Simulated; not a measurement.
Relaxing nickel (beta-Sn type)

All numbers below come from DFT, PBEsol, plane waves (420 eV) with PAW, scalar-relativistic. The PAW files were generated under PBE, with cores re-solved for the functional.

k-point mesh 15×15×10, Fermi-Dirac smearing 0.05 eV, starting moments 0.80 ×2 μB. Cell and atoms relax.

Starting structure:

```yaml
crystal:
  lattice:
    - [-2.1910720922, 2.1910720922, 1.1963253623]
    - [2.1910720922, -2.1910720922, 1.1963253623]
    - [2.1910720922, 2.1910720922, -1.1963253623]
  atoms:
    - { symbol: Ni, position: [0.0, 0.0, 0.0], spin: 0.8 }
    - { symbol: Ni, position: [0.75, 0.25, 0.5], spin: 0.8 }
hamiltonian:
  xc: pbesol
  pseudopotentials:
    kind: paw
    paw:
      Ni: "pseudopotentials/Ni.paw"
basis:
  ecutwfc: 420
  fft_grid_basis: typed
kpoints:
  mp_grid: { grid: [15, 15, 10], shift: [0, 0, 0] }
magnetization:
  spin_polarized: true
scf:
  occupations: { method: fermi_dirac, width: 0.05 }
relax:
  max_steps: 60
  f_tol: 0.01
  cell: {}
```

Problem. The pressure at the start is -1.0 GPa. By how much does the volume change?

Solution. From 11.49 to 10.42 Å³ per atom, -9.3 %. The final cell has a = 2.447 Å, c = 4.017 Å (c/a = 1.641).

The cell has left the beta-Sn structure type; it ends in P6_3/mmc.

Problem. How much energy does the relaxation gain?

Solution. 485.9 meV per atom.

The k-point mesh keeps fewer symmetry operations than the starting structure has, so the cell can leave it.

Problem. Which magnetic state does it end in?

Solution. ferromagnetic, net 0.64 μB per atom; moments 0.68 ×2 μB.

The PBEsol relaxation behind this (2 atoms in its input) took 8.9 min on 2 threads of Arm Neoverse V2. The host was shared, and the program was a development build.
